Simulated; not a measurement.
Computed with DFT PBE, scalar-relativistic, plane waves, PAW. Cutoff 420 eV, Γ-centred meshes of about 0.25 Å⁻¹ or finer for metals and 0.3 Å⁻¹ for insulators (2π included), Gaussian smearing. No spin polarisation.

All energies are static (0 K, no zero-point motion).

Two forms of La4YO were relaxed alike.

A.

```cif
data_structure
_symmetry_space_group_name_H-M 'I4/mmm'
_symmetry_Int_Tables_number 139
_cell_length_a 3.4633
_cell_length_b 3.4633
_cell_length_c 28.3170
_cell_angle_alpha 90.000
_cell_angle_beta 90.000
_cell_angle_gamma 90.000
_cell_volume 339.65
loop_
_atom_site_label
_atom_site_type_symbol
_atom_site_symmetry_multiplicity
_atom_site_Wyckoff_symbol
_atom_site_fract_x
_atom_site_fract_y
_atom_site_fract_z
_atom_site_occupancy
La1 La 4 e 0.00000 0.00000 0.40199 1
La2 La 4 e 0.00000 0.00000 0.20343 1
Y1 Y 2 a 0.00000 0.00000 0.00000 1
O1 O 2 b 0.50000 0.50000 0.00000 1
```

B.

```cif
data_structure
_symmetry_space_group_name_H-M 'R-3m:H'
_symmetry_Int_Tables_number 166
_cell_length_a 3.7167
_cell_length_b 3.7167
_cell_length_c 46.2555
_cell_angle_alpha 90.000
_cell_angle_beta 90.000
_cell_angle_gamma 120.000
_cell_volume 553.35
loop_
_atom_site_label
_atom_site_type_symbol
_atom_site_symmetry_multiplicity
_atom_site_Wyckoff_symbol
_atom_site_fract_x
_atom_site_fract_y
_atom_site_fract_z
_atom_site_occupancy
La1 La 6 c 0.00000 0.00000 0.80264 1
La2 La 6 c 0.66667 0.33333 0.93715 1
Y1 Y 3 a 0.00000 0.00000 0.00000 1
O1 O 3 b 0.66667 0.33333 0.83333 1
```

Task: Which is lower in energy, and by how much?

Result: A is lower, by 24 meV/atom. A has space group I4/mmm (No. 139), 28.3 Å³/atom and no gap on its mesh; B has space group R-3m (No. 166), 30.7 Å³/atom and no gap. The denser one is the lower, and pressure would at first widen the difference. In A, La on its first site has 1 O at 2.78 Å, 4 La at 3.46 Å, 4 Y at 3.70 Å and 4 La at 3.86 Å; Y is surrounded by 4 O at 2.45 Å, 4 Y at 3.46 Å and 8 La at 3.70 Å; O is surrounded by 4 Y at 2.45 Å and 2 La at 2.78 Å; 1 more site not described. In B, around La on its first site lie 3 O at 2.57 Å, 9 La at 3.56–3.72 Å and 3 La at 4.01 Å; around Y lie 6 La at 3.61 Å and 6 Y at 3.72 Å; O is surrounded by 6 La at 2.57 Å; 1 more site not described. Both come from trial cells of a structure search, whose lowest cell (I4/m, 30.3 Å³/atom) lies 34 meV/atom below the lower of the two.

For metals, differences of a few meV/atom aren't resolved. A magnetic state wasn't ruled out in cells without spin, among them I4/mmm, R-3m. Cells relaxed within their symmetry can be saddle points. Some structure types and database cells were kept out of the candidates from the start, so a known form may be missing.

Run times: 3 of the runs behind this (PBE cell relaxation; inputs of 6 atoms) took 1.7 to 4.2 min of wall time each, on one thread of AMD EPYC 9R45 (Zen 5). Launch command: `dft run input.yaml --threads 1 --pin off --max-ram 2560MiB --backend cpu --events-out ev --progress --plain --runs-dir out`. The hosts were shared, and the program was a development build.
